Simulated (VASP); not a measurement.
**Zn2SnN2: relaxation of cell and atoms with PBE**

Zn2SnN2:

```
Zn Sn N
1.0
     3.55204    0.01435    0.00527
    -3.52718    6.00382   -0.01482
     0.00974   -0.01019    6.52147
Zn Sn N
4 2 4
Direct
  0.31557 0.33046 0.64143
  0.32125 0.84512 0.63342
  0.65972 0.17168 0.36497
  0.65936 0.66163 0.35710
  0.97711 0.99519 0.99329
  0.01312 0.49223 0.01259
  0.66375 0.16922 0.70478
  0.68339 0.67544 0.70850
  0.32934 0.32236 0.29306
  0.38059 0.83664 0.28513
```

The cell was built by a generator and needn't be a form met in nature.

```json
{"Program": "VASP 6.6.1", "Task": "relaxation of cell and atoms", "Functional": "PBE", "Potentials or basis": "VASP PAW PBE potentials, release 64 (Zn, Sn_d, N)", "Cutoff": "520 eV", "k mesh": "7 × 7 × 4", "Occupations": "gaussian, width 0.15 eV", "Spin": "no spin polarisation", "Further INCAR settings": "PREC = Normal; LREAL = Auto; ALGO = Fast; EDIFF = 1e-05; ISYM = 0; IBRION = 2; EDIFFG = -0.03; NSW = 110; ISIF = 3"}
```

The relaxed volume is 15.44 Å³/atom, the relaxed cell is a = 3.437 Å, b = 6.881 Å, c = 7.853 Å, α = 91.66°, β = 90.39°, γ = 123.72° and the space group after relaxing (to 0.05 Å) is P1 (No. 1). The energy gained by relaxing is 152.7 meV/atom and the ionic steps are 101. The pressure after relaxing is -0.1 GPa, the largest force after relaxing is 0.023 eV/Å and the band gap on the k mesh is none (metal or under the smearing width).

Forces in eV/Å, atoms in the order of the input:
```
Zn   0.005  0.004  0.003
Zn   0.006  0.016 -0.016
Zn   0.007  0.007  0.020
Zn  -0.002 -0.001  0.001
Sn  -0.007 -0.010  0.012
Sn  -0.003 -0.004 -0.001
N    0.000  0.000  0.001
N   -0.002  0.006 -0.010
N   -0.008 -0.016  0.004
N    0.003 -0.003 -0.013
```

The path:
| step | energy change (eV) | largest force (eV/Å) | pressure (GPa) | volume (Å³) |
| --- | --- | --- | --- | --- |
| 1 | 0.0000 | 0.8880 | 0.39 | 139.40 |
| 4 | -0.2043 | 0.1734 | 0.84 | 137.92 |
| 7 | -0.2168 | 0.1596 | -0.19 | 139.24 |
| 10 | -0.2321 | 0.4490 | 0.13 | 139.08 |
| 13 | -0.2474 | 0.3567 | 0.10 | 139.13 |
| 16 | -0.2952 | 0.9198 | 2.38 | 139.16 |
| 19 | -0.3394 | 0.6882 | 1.57 | 139.25 |
| 22 | -0.3517 | 0.7322 | 1.67 | 139.73 |
| 25 | -0.4719 | 0.5085 | -0.10 | 142.11 |
| 28 | -0.7025 | 0.6888 | -0.14 | 143.79 |
| 31 | -0.8409 | 0.6441 | 0.90 | 144.07 |
| 34 | -0.9709 | 0.5170 | -1.09 | 149.60 |
| 37 | -1.1418 | 0.4206 | -0.09 | 150.17 |
| 40 | -1.2364 | 0.4231 | 0.17 | 150.81 |
| 43 | -1.3525 | 0.3960 | -0.33 | 154.12 |
| 46 | -1.3885 | 0.2763 | -0.19 | 154.96 |
| 49 | -1.4366 | 0.1979 | 0.17 | 154.59 |
| 52 | -1.4598 | 0.1619 | 0.02 | 155.40 |
| 55 | -1.4703 | 0.0964 | -0.02 | 155.65 |
| 58 | -1.4717 | 0.1046 | -0.07 | 155.72 |
| 61 | -1.4807 | 0.0834 | -0.02 | 155.80 |
| 64 | -1.4818 | 0.1165 | -0.36 | 156.09 |
| 67 | -1.4827 | 0.2779 | 0.66 | 154.50 |
| 70 | -1.4956 | 0.1614 | -0.02 | 155.56 |
| 73 | -1.4998 | 0.1995 | -0.20 | 155.63 |
| 76 | -1.5128 | 0.1588 | -0.18 | 155.32 |
| 79 | -1.5203 | 0.1059 | 0.03 | 154.76 |
| 82 | -1.5207 | 0.1094 | 0.07 | 154.62 |
| 85 | -1.5237 | 0.0837 | -0.38 | 154.83 |
| 88 | -1.5252 | 0.0552 | 0.15 | 154.26 |
| 91 | -1.5252 | 0.0515 | 0.14 | 154.27 |
| 94 | -1.5258 | 0.0567 | -0.15 | 154.44 |
| 97 | -1.5261 | 0.0642 | 0.22 | 154.10 |
| 100 | -1.5267 | 0.0382 | 0.05 | 154.29 |
| 101 | -1.5268 | 0.0234 | -0.09 | 154.37 |

Final structure:
```
Zn Sn N
1.0
     3.43563   -0.11040   -0.01980
    -3.63481    5.84187   -0.09549
    -0.01340   -0.14754    7.85138
Zn Sn N
4 2 4
Cartesian
  0.2390 1.7160 5.2492
  -1.5778 4.6392 5.2133
  1.9273 0.6911 3.0581
  0.1122 3.6217 3.0260
  3.1168 -0.0352 0.4693
  1.3012 2.8823 0.4369
  1.9151 0.7435 4.9767
  0.0985 3.6652 4.9467
  -0.5437 2.0983 1.7450
  -2.3739 5.0141 1.6908
```

Levels at points of the mesh, in eV from the Fermi level:
```csv
k point,band 46,band 47,band 48,band 49,band 50,band 51
"(0.00, 0.00, 0.00)",-1.44,-0.22,0.09,0.42,0.93,2.07
"(0.00, 0.00, 0.50)",-1.30,-0.49,-0.28,-0.14,0.41,2.67
```

It took 27 min on 8 MPI ranks on Intel(R) Xeon(R) Platinum 8559C (Emerald Rapids), with other jobs on the host, peak memory 0.54 GiB a rank.
